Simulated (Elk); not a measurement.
**A metal with nuclear charge 73.00 (Ta)**

Elk 11.2.3 (with local patches), all-electron APW+lo, PBE, scalar-relativistic bands, R·Kmax = 7.5, lmax = 8, energies extrapolated to zero smearing, Fermi–Dirac smearing of 0.082 eV, spheres of 2.60 bohr, meshes bcc 16×16×16, fcc 16×16×16, hcp 15×15×8; all structures at 19.24 Å³/atom, hcp at c/a = 1.62. For eight real non-magnetic metals such differences agreed with a second LAPW code within 2 meV/atom on the same meshes, but the meshes themselves leave up to 10 meV/atom. N(EF) comes from the interpolated density of states. The volume was set, not relaxed.

Problem. Which structure is lowest at this volume?

Solution. bcc, 216 meV/atom below fcc:

```csv
structure,"E − E(bcc, no spin) (meV/atom)","N(EF), interpolated DOS (states/eV/atom)"
bcc,0.0,1.57
fcc,215.9,1.33
hcp,312.1,1.55
```

Cost: 3 timed runs behind this took 24 to 55 s of wall time each, on one thread of Arm Neoverse V1. Launch command: `OMP_NUM_THREADS=1 elk`. The hosts were shared with other jobs, which can slow a run.
